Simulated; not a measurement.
input.yaml

```yaml
crystal:
  lattice:
    - [0.0, 2.2664937485, 2.2664937485]
    - [2.2664937485, 0.0, 2.2664937485]
    - [2.2664937485, 2.2664937485, 0.0]
  atoms:
    - { symbol: Zr, position: [0.0, 0.0, 0.0] }
hamiltonian:
  xc: lda
  pseudopotentials:
    kind: paw
    paw:
      Zr: "pseudopotentials/Zr.paw"
basis:
  ecutwfc: 420
  fft_grid_basis: typed
kpoints:
  mp_grid: { grid: [14, 14, 14], shift: [0, 0, 0] }
magnetization:
  spin_polarized: false
scf:
  occupations: { method: fermi_dirac, width: 0.1 }
  lower_state_search: "off"
output:
  stress: true
```

and its output:

```
Warning: the record states the generating functional pbe (its physics header spells it `PBE`), which answers neither for hamiltonian.xc's functional nor for the lda family's — results may be inconsistent (PPs are generated against a specific XC)
Engine: dft, aarch64-unknown-linux-gnu
Pseudopotentials: kind: paw
Pseudopotential: Zr, paw, valence charge 12, recommended cutoff 420 eV (normal) 
Functional definition: SPW92
  exchange = slater_x
  correlation = pw_c
Crystal: 1 atoms, lattice volume = 23.286 Å³
Basis set: ecut = 420 eV, 459 PW (Γ)
Bands: 10, of which v1, the nominal top of the filled ones, is band 6 counted from 1 (5 counted from 0)
Symmetry: 48 space group operations
Space group: Fm-3m (ITA 225), of the structure as read, at distance tolerance 2.9e-5 Å
k-points: 104 of 2744
Non-local potential: Zr, projectors of the file, l = 0: 3, l = 1: 2, l = 2: 2, l = 3: 2
PAW form: soft (Blöchl's): semilocal exchange-correlation on the pseudo side does not see the compensation charge
PAW frozen core: Zr, regenerated for the run's functional, and the local potential with it (the file was generated under x = pbe(κ = 0.804, μ = 0.2195149727645171), c = pbe(β = 0.06672455060314922))
PAW one-centre angular grid: Zr, 590 points (default); XC on 64 Gauss nodes
Initial density: superposition of atomic densities (neutral atoms: chi_scale 0, normalization atom), corrected by the library's trained network
Initial wavefunctions: pseudopotential atomic-orbital guess
Functional: x = slater, c = lda
SCF iter   1: F=—  HF=-4077.423432 eV  |F-HF|=—  |Δ(HF+E_count)|=         —  Δρ=5.26e-3  dr2=2.24e-3  ethr=1.77e-3  ⟨swp⟩=5.0  Hψ=5816  notcnv=0
SCF iter   2: F=—  HF=-4077.422976 eV  |F-HF|=—  |Δ(HF+E_count)|=   4.56e-4  Δρ=3.01e-3  dr2=7.42e-4  ethr=1.86e-5  ⟨swp⟩=1.0  Hψ=1872  notcnv=0
SCF iter   3: F=—  HF=-4077.423015 eV  |F-HF|=—  |Δ(HF+E_count)|=   3.87e-5  Δρ=3.51e-4  dr2=1.16e-5  ethr=6.18e-6  ⟨swp⟩=2.1  Hψ=1679  notcnv=0
SCF iter   4: F=—  HF=-4077.423012 eV  |F-HF|=—  |Δ(HF+E_count)|=   2.76e-6  Δρ=1.49e-4  dr2=2.03e-6  ethr=9.63e-8  ⟨swp⟩=2.0  Hψ=1456  notcnv=0
iter 5 did not close the SCF: its close was put off for the readings that it lacked (scf_convergence_deferred on its scf_iter line)
SCF iter   5: F=-4077.423011 eV  HF=-4077.423012 eV  |F-HF|=3.54e-8  |Δ(HF+E_count)|=   8.15e-7  Δρ=3.17e-5  dr2=7.76e-8  ethr=1.69e-8  ⟨swp⟩=2.8  Hψ=1804  notcnv=0
SCF iter   6: F=-4077.423011 eV  HF=-4077.423011 eV  |F-HF|=3.28e-9  |Δ(HF+E_count)|=   2.62e-8  Δρ=9.82e-6  dr2=7.28e-9  ethr=6.47e-10  ⟨swp⟩=2.4  Hψ=3258  notcnv=0
SCF 1 converged in 6 iterations: F = -4077.423011 eV  dr2 = 7.28e-9
SCF converged after 6 iterations
Free energy (F): -4077.423011 eV
Harris-Foulkes:  -4077.423011 eV  (|F-HF|=3.28e-9)
Internal energy: -4077.371923 eV  (E = F + TS)
E sigma→0 (E₀):  -4077.397467 eV
Entropy (-TS):   -0.051088 eV (-51.088 meV/atom)
Fermi energy:    13.618102 eV
--- Per-component energies (eV) ---
  E_band       = -99.165439
  E_kinetic    = 332.886221
  E_local      = -631.981648  (includes V_loc(G=0)·N_el)
  E_nonlocal   = 84.909565
  E_hartree    = 194.440114
  E_xc         = -160.001390
  E_vxc        = -189.996462  (∫ρ·V_xc dr)
  E_paw        = -2849.356101  (= ΣΔE_a)
  E_vpaw       = -83.862849  (= ΣTr[D̂ρ^β])
  E_aug_tail   = 0.000023  (compensation charges beyond the density's cutoff)
  E_ewald      = -1048.639108
  E_core_change = 0.370401  (= ΣΔE_core)
  E_smearing   = -0.051088  (= −TS)
  E_closure    = 0.000000  (closes the sum)
  Σ components = -4077.423011   (vs F -4077.423011, Δ=0.00e0)
--- Stress (GPa, compression-positive) ---
       -6.693597       0.000000      -0.000000
        0.000000      -6.693597      -0.000000
        0.000000       0.000000      -6.693597
  P = ⅓ Tr σ = -6.6936 GPa (-66.936 kbar)
```

Timing: the run behind this took 0.88 s of wall time on 2 threads of Arm Neoverse V1. The host was shared with other jobs. The program was a development build.
